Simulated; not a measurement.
The cell was built from the CdI2 type and relaxed in the same program, and has space group P-3m1; it needn't be a known or the stable phase.

An input for SiS₂: DFT, PBE, all-electron LAPW, scalar-relativistic.

```yaml
crystal:
  lattice:
    - [3.3009958262, 0.0, 0.0]
    - [-1.6504979131, 2.8587462432, 0.0]
    - [0.0, 0.0, 7.0122013097]
  atoms:
    - { symbol: Si, position: [0.0, 0.0, 0.0] }
    - { symbol: S, position: [0.3333333333, 0.6666666667, 0.188756454] }
    - { symbol: S, position: [0.6666666667, 0.3333333333, 0.811243546] }
kpoints:
  mp_grid: { grid: [15, 15, 8] }
  band_path:
    path:
      - [0.0, 0.0, 0.0]
      - [0.5, 0.0, 0.0]
      - [0.3333333333, 0.3333333333, 0.0]
      - [0.0, 0.0, 0.0]
      - [0.0, 0.0, 0.5]
      - [0.5, 0.0, 0.5]
      - [0.3333333333, 0.3333333333, 0.5]
      - [0.0, 0.0, 0.5]
      - [0.5, 0.0, 0.5]
    npoints: 8
scf:
  occupations: { method: fermi_dirac, width: 0.03 }
hamiltonian:
  xc: pbe
  pseudopotentials: { kind: all_electron, lapw: { basis_error: 0.0005 } }
output:
  forces: true
  stress: true
  eigenvalues: true
  populations: true
  dos: { projected: true, de: 0.2, e_range: [-14, 8] }
```

Set-up and iterations as logged by the program (the results part is left out, to be predicted):

```
Si: projections on atomic orbitals take those of the free atom 1s2 2s2 2p6 3s2 3p2, of charge +0.00 (hamiltonian.pseudopotentials.projection_atoms)
S: projections on atomic orbitals take those of the free atom 1s2 2s2 2p6 3s2 3p4, of charge +0.00 (hamiltonian.pseudopotentials.projection_atoms)
LAPW: plane waves up to 8.008 Å⁻¹, error target 5.0e-4 eV per atom; small_component_spin mean_spin; Si in spheres of 1.174 Å, 12 of its electrons in bands, Dirac shells []; S in spheres of 1.147 Å, 14 of its electrons in bands, Dirac shells []
Engine: dft
Pseudopotentials: kind: all_electron
Pseudopotential: Si, LAPW, valence charge 12, Koelling and Harmon's equation, gaussian nucleus
Pseudopotential: S, LAPW, valence charge 14, Koelling and Harmon's equation, gaussian nucleus
Functional definition: PBE
  parameter kappa = 0.804
  parameter beta = 0.06672455060314922
  exchange = pbe_x(kappa = kappa, mu = beta*pi^2/3)
  correlation = pbe_c(beta = beta)
Crystal: 3 atoms, lattice volume = 66.172 Å³
Basis set: ecut = 244.35258210593972 eV, 587 PW (Γ), exchange–correlation at level 2
Bands: 24, of which v1, the nominal top of the filled ones, is band 20 counted from 1 (19 counted from 0)
Symmetry: 12 space group operations
Space group: P-3m1 (ITA 164), of the structure as read, at distance tolerance 4.0e-5 Å
k-points: 192 of 1800
Non-local potential: Si, projectors of the file, none
Non-local potential: S, projectors of the file, none
Initial density: superposition of atomic densities (chi_scale 0.1, normalization cell, long waves kept (reshape's long-wave potential 0.40 eV rms))
Initial wavefunctions: plane waves of lowest kinetic energy (no species holds an atomic orbital)
Functional: x = pbe(κ = 0.804, μ = 0.2195149727645171), c = pbe(β = 0.06672455060314922)
iter 1 solved again at ethr=2.07e-3 eV; its pass at ethr=1.00e-1 eV (dr2=8.29e-1 eV) is discarded
SCF iter   1: F=—  HF=-29619.557407 eV  |F-HF|=—  |Δ(HF+E_count)|=         —  Δρ=3.51e-2  dr2=8.30e-1  ethr=2.07e-3  ⟨swp⟩=2.1  Hψ=33403  notcnv=0
SCF iter   2: F=—  HF=-29619.316440 eV  |F-HF|=—  |Δ(HF+E_count)|=   2.41e-1  Δρ=1.77e-2  dr2=2.21e-1  ethr=2.07e-3  ⟨swp⟩=2.0  Hψ=13579  notcnv=0
SCF iter   3: F=—  HF=-29619.283472 eV  |F-HF|=—  |Δ(HF+E_count)|=   3.30e-2  Δρ=5.91e-3  dr2=2.66e-2  ethr=5.51e-4  ⟨swp⟩=2.8  Hψ=13845  notcnv=0
iter 4 solved again at ethr=3.43e-6 eV; its pass at ethr=6.66e-5 eV (dr2=1.37e-3 eV) is discarded
SCF iter   4: F=—  HF=-29619.284194 eV  |F-HF|=—  |Δ(HF+E_count)|=         —  Δρ=1.09e-3  dr2=1.37e-3  ethr=3.43e-6  ⟨swp⟩=2.0  Hψ=22882  notcnv=0
the basis was enlarged: its passes take 311.9 KiB over the memory plan, 1 of 1 planned eigensolver slots
SCF iter   5: F=—  HF=-29619.284983 eV  |F-HF|=—  |Δ(HF+E_count)|=   7.89e-4  Δρ=3.70e-4  dr2=1.17e-4  ethr=3.41e-6  ⟨swp⟩=3.0  Hψ=13846  notcnv=0
SCF iter   6: F=—  HF=-29619.285125 eV  |F-HF|=—  |Δ(HF+E_count)|=   1.42e-4  Δρ=8.08e-5  dr2=9.57e-6  ethr=2.93e-7  ⟨swp⟩=3.0  Hψ=13714  notcnv=0
SCF iter   7: F=—  HF=-29619.285141 eV  |F-HF|=—  |Δ(HF+E_count)|=   1.55e-5  Δρ=2.22e-5  dr2=6.35e-7  ethr=2.39e-8  ⟨swp⟩=3.0  Hψ=14003  notcnv=0
SCF iter   8: F=-29619.285142 eV  HF=-29619.285142 eV  |F-HF|=7.93e-8  |Δ(HF+E_count)|=   1.07e-6  Δρ=6.92e-6  dr2=6.69e-8  ethr=1.59e-9  ⟨swp⟩=3.0  Hψ=13510  notcnv=0
```

What pressure will this run report?

0.04 GPa (positive in compression).

How large will the largest force be?

0.005 eV/Å.

Is there a band gap?

1.39 eV, indirect from the line Γ–M (0.5, 0, 0) to M (0.5, 0, 0).

Run time: the run behind this (3 atoms in its input) needed 73 s of wall time on one thread (processor not recorded). The program was a development build.
